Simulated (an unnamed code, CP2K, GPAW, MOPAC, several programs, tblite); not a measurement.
**Many methods on one cell: BaS (CsCl type)**

BaS in the CsCl structure, relaxed with r2SCAN in the unnamed code, was computed with several methods. Space group Pm-3m (No. 221), cubic; a = 3.834 Å in the conventional setting, 28.17 Å³ an atom. Ba is surrounded by 8 S at 3.32 Å; S is surrounded by 8 Ba at 3.32 Å. No spin polarisation and no zero-point or thermal motion; the cell was built from a prototype and may be hypothetical.

```
Ba S
1.0
     3.83376    0.00000    0.00000
     0.00000    3.83376    0.00000
     0.00000    0.00000    3.83376
Ba S
1 1
Direct
  0.00000 0.00000 0.00000
  0.50000 0.50000 0.50000
```

Gaps and times are for a single point on this cell; volume and bulk modulus come from each method's own relaxation or energy curve at fixed shape. Times are rough, from shared hosts (Arm Neoverse V1), and each method has its own mesh and cell size. A dagger marks a closed or tiny gap in a crystal that DFT finds insulating: a failure of the method or a wrong SCF state. PM6 (MOPAC): levels, charges or heat of formation failed a check of plausibility, so no values are given. PM6 (MOPAC), PM7 (MOPAC), GFN2-xTB (tblite) treat a cluster of cells at its zone centre, which samples few k points: where these miss a band edge, the gap comes out too large for that reason alone. Gaps from k meshes are read at a limited set of points (mesh, symmetry points, PBE's band edges), so each method's own least gap may be somewhat smaller. xTB and the PM methods were fitted mostly to molecules, and can miss a solid's gap by electronvolts. Minimal bases can be far off for gaps. GLLB-SC's gap includes the derivative discontinuity. d marks a direct gap, i an indirect one (no mark: not told apart), a dash a value that wasn't computed or didn't pass its checks.

```csv
method,kind,gap (eV),own volume (Å³/atom),bulk modulus (GPa),atoms computed,processor time
light PBE (260 eV and a coarse mesh),light plane-wave,1.56 i,–,–,2,0.76 s
PBE,semilocal,1.56 i,28.34,45,2,1.6 s
r2SCAN,semilocal,1.93 i,28.17,49,2,3.7 s
PM7 (MOPAC),semi-empirical,0.00†,–,–,54,–
PBE/SZV (CP2K),small basis,0.70 i,–,–,2,–
GFN2-xTB (tblite),tight binding,0.00†,–,–,54,–
GLLB-SC (GPAW),model potential,3.61,–,–,2,–
PBE/DZVP (CP2K),small basis,1.68 i,29.09,46,2,–
PBE/single zeta (GPAW),small basis,1.34 i,–,–,2,–
PM6 (MOPAC),semi-empirical,–,–,–,54,–
```

Against r2SCAN (1.93 eV) and with closed or daggered gaps left aside, the nearest gap at the points sampled is that of PBE/DZVP (CP2K) (-0.25 eV) and the farthest that of GLLB-SC (GPAW) (+1.68 eV). r2SCAN is only a yardstick of convenience: semilocal gaps usually lie below measured ones, which GLLB-SC and hybrids aim to mend.

Volumes against r2SCAN's: PBE +0.6 %, PBE/DZVP (CP2K) +3.2 %.

Runs without a result: GFN1-xTB (tblite) (single point).

The runs are scalar-relativistic, without spin-orbit coupling.
